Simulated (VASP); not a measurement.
Write the native input for VASP 6.6.1 that does the following.

```yaml
Task: single point
Functional: r2SCAN
Potentials_or_basis: VASP PAW PBE potentials, release 64 (Sr_sv, Te)
Cutoff: 520 eV
k_mesh: 8 × 8 × 8
Occupations: gaussian, width 0.05 eV
Spin: no spin polarisation
Dipole_correction: no
Further_INCAR_settings: ALGO = Normal; EDIFF = 1e-07; NBANDS = 15
```

The structure of SrTe lies in POSCAR:

```
SrTe
1.0
    4.1311455188      0.0000000000      0.0000000000
    0.0000000000      4.1311455188      0.0000000000
    0.0000000000      0.0000000000      4.1311455188
Sr Te
1 1
Direct
    0.0000000000      0.0000000000      0.0000000000
    0.5000000000      0.5000000000      0.5000000000
```

The cell comes from a database or a generator and needn't be the stable form of this composition.

One way to write it, as run:

INCAR

```
SYSTEM = SrTe
  ALGO = Normal
  EDIFF = 1E-7
  ENCUT = 520
  ISIF = 2
  ISMEAR = 0
  LASPH = .TRUE.
  LCHARG = .FALSE.
  LMIXTAU = .TRUE.
  LREAL = .FALSE.
  LWAVE = .FALSE.
  METAGGA = R2SCAN
  NBANDS = 15
  NELM = 80
  PREC = Accurate
  SIGMA = 0.05
```

KPOINTS

```
k-points
0
G
  8 8 8
  0 0 0
```

Potentials or basis: VASP PAW PBE potentials, release 64 (Sr_sv, Te).

Command:

```bash
$ cat potpaw_PBE.64/Sr_sv/POTCAR potpaw_PBE.64/Te/POTCAR > POTCAR
$ mpirun -np 1 vasp_std > vasp.out
```

Results of the run:

The pressure is -1.3 GPa. The band gap on the k mesh is 0.95 eV, direct.

Caveat: the PAW data sets were made with another functional, which shifts forces and pressure a little; spin-orbit coupling is left out, which moves the levels of the heavy elements.

Wall time 81 s on 1 thread of Intel(R) Xeon(R) 6975P-C (Granite Rapids), on a shared host, peak memory 0.2 GiB.
